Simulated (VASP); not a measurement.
The system is BPd3.

```xyz
4
Lattice="3.6756 0.0000 0.0000 0.0000 3.6756 0.0000 0.0000 0.0000 3.6756" Properties=species:S:1:pos:R:3 pbc="T T T"
Pd    0.0000    1.8378    1.8378
Pd    1.8378    0.0000    1.8378
Pd    1.8378    1.8378    0.0000
B     0.0000    0.0000    0.0000
```

The cell was built by a generator and needn't be a form met in nature.

| Property | Result |
| --- | --- |
| Program | VASP 6.6.1 |
| Task | relaxation of cell and atoms |
| Functional | r2SCAN |
| Potentials or basis | VASP PAW PBE potentials, release 64 (Pd, B) |
| Cutoff | 600 eV |
| k mesh | 5 × 5 × 5 |
| Occupations | gaussian, width 0.106 eV |
| Spin | no spin polarisation |

At the start: pressure 13.7 GPa; volume 12.41 Å³/atom.

Where does the relaxation end?

Over 4 steps the energy falls by 30.1 meV/atom and the volume is 13.17 Å³/atom (+6.1 %); space group Pm-3m (No. 221, to 0.05 Å).

The path:
```csv
step,energy change (eV),largest force (eV/Å),pressure (GPa),volume (Å³)
1,0.0000,0.0000,13.69,49.66
2,0.1193,0.0000,-14.00,57.68
3,-0.1205,0.0000,-0.32,52.76
4,-0.1206,0.0000,-0.01,52.68
```

Final structure:
```yaml
crystal:
  lattice:
    - [3.74874, 0.00000, 0.00000]
    - [0.00000, 3.74874, 0.00000]
    - [0.00000, 0.00000, 3.74874]
  atoms:
    - { symbol: Pd, position: [0.00000, 0.50000, 0.50000] }
    - { symbol: Pd, position: [0.50000, 0.00000, 0.50000] }
    - { symbol: Pd, position: [0.50000, 0.50000, 0.00000] }
    - { symbol: B, position: [0.00000, 0.00000, 0.00000] }
```

Caveat: the PAW data sets were made with another functional, which shifts forces and pressure a little.

Time and hardware: the r2SCAN cell relaxation behind this (4 atoms in its input) took 1.8 min of wall time on one MPI rank of AMD EPYC 9R45 (Zen 5). Command: `mpirun -np 1 vasp_std > vasp.out`. The host was shared, so the time is rough.
